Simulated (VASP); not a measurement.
**From an unnamed-code input to VASP: GeSe (zincblende)**

Unnamed-code input

```yaml
crystal:
  lattice:
    - [0.0, 2.7151628459, 2.7151628459]
    - [2.7151628459, 0.0, 2.7151628459]
    - [2.7151628459, 2.7151628459, 0.0]
  atoms:
    - { symbol: Ge, position: [0.0, 0.0, 0.0] }
    - { symbol: Se, position: [0.25, 0.25, 0.25] }
kpoints:
  mp_grid: { grid: [8, 8, 8] }
hamiltonian:
  xc: pbe
scf:
  occupations: { method: fermi_dirac, width: 0.02 }
relax:
  f_tol: 0.005
  cell: {}
```

Translate this input to VASP.



INCAR

```
PREC = Accurate
NELM = 120
GGA = PE
NBANDS = 17
ISMEAR = -1
LWAVE = .FALSE.
SIGMA = 0.02
EDIFF = 1E-7
EDIFFG = -5E-3
LCHARG = .FALSE.
LREAL = .FALSE.
ISIF = 3
NSW = 40
IBRION = 2
LASPH = .TRUE.
ENCUT = 600
```

KPOINTS

```
KPOINTS created by Atomic Simulation Environment
0
Gamma
8 8 8
0 0 0
```

POSCAR

```
Ge Se
 1.0000000000000000
     0.0000000000000000    2.7151628459000001    2.7151628459000001
     2.7151628459000001    0.0000000000000000    2.7151628459000001
     2.7151628459000001    2.7151628459000001    0.0000000000000000
 Ge  Se
   1   1
Cartesian
  0.0000000000000000  0.0000000000000000  0.0000000000000000
  1.3575814229500001  1.3575814229500001  1.3575814229500001
```

VASP ran with the recommended PBE PAW datasets (20 valence electrons in the cell). Other inputs would serve too.

```tsv
	unnamed code	VASP
relaxed cell vector lengths	4.487, 4.487, 4.487 Å	4.488, 4.488, 4.488 Å
relaxed cell volume	63.86 Å³	63.93 Å³
```

Each program uses its own PAW datasets. VASP's cell holds 20 valence electrons and the unnamed code's 30.

Cost: the PBE relaxation behind this (2 atoms in its input) took 1.9 min on one MPI rank of Intel Xeon Platinum 8488C. Command: `mpirun -np 1 vasp_std`. The host was shared with other jobs.
